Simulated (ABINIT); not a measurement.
GdTe:

```
CELL_PARAMETERS angstrom
3.72457 0.00000 0.00000
0.00000 3.72457 0.00000
0.00000 0.00000 3.72457
ATOMIC_POSITIONS crystal
Gd 0.00000 0.00000 0.00000
Te 0.50000 0.50000 0.50000
```

The cell comes from a database or a generator and needn't be the stable form of this composition.

Base run:

| Property | Result |
| --- | --- |
| Program | ABINIT 10.8.3 (patched build) |
| Functional | PBEsol |
| Potentials or basis | JTH PAW PBE v2.0 |
| Cutoff | 544 eV |
| k mesh | 5 × 5 × 5 |
| Occupations | gaussian, width 0.05 eV |
| Spin | collinear spin, ferromagnetic start |
| Starting moments | [7.0, 0.0] μB |
| Hubbard terms | Gd f U = 5 eV |

Its results: band gap on the k mesh none (metal or under the smearing width); pressure 2.8 GPa; net moment 7.68 μB per cell; site moments Gd +7.29; Te -0.06 μB.

Problem. After a change of settings the same cell gave: band gap on the k mesh none (metal or under the smearing width); pressure 2.7 GPa; net moment -0.99 μB per cell; site moments Gd -0.98; Te +0.00 μB. Which change was it?
A. hubbard terms from Gd f U = 5 eV to Gd f U = 6 eV
B. k mesh from 5 × 5 × 5 to 4 × 4 × 4; hubbard terms from Gd f U = 5 eV to Gd f U = 4 eV
C. hubbard terms from Gd f U = 5 eV to Gd f U = 0 eV

Solution. C.

Caveats: the PAW data sets were made with another functional, which shifts forces and pressure a little; spin-orbit coupling is left out, which moves the levels of the heavy elements; a cell with one magnetic atom can't hold antiferromagnetic order, which such compounds often take; the moment fell far below its start of 7 μB, so a state of higher moment may lie lower in energy (some runs).

Timing: 4 timed runs behind this (PBEsol+U single point; inputs of 2 atoms) needed 53 s to 2.9 min of wall time each, on one thread of Intel Xeon 6975P-C (Granite Rapids). Launch command: `abinit run.abi > log 2>&1`. The hosts were shared with other jobs, which can slow a run.
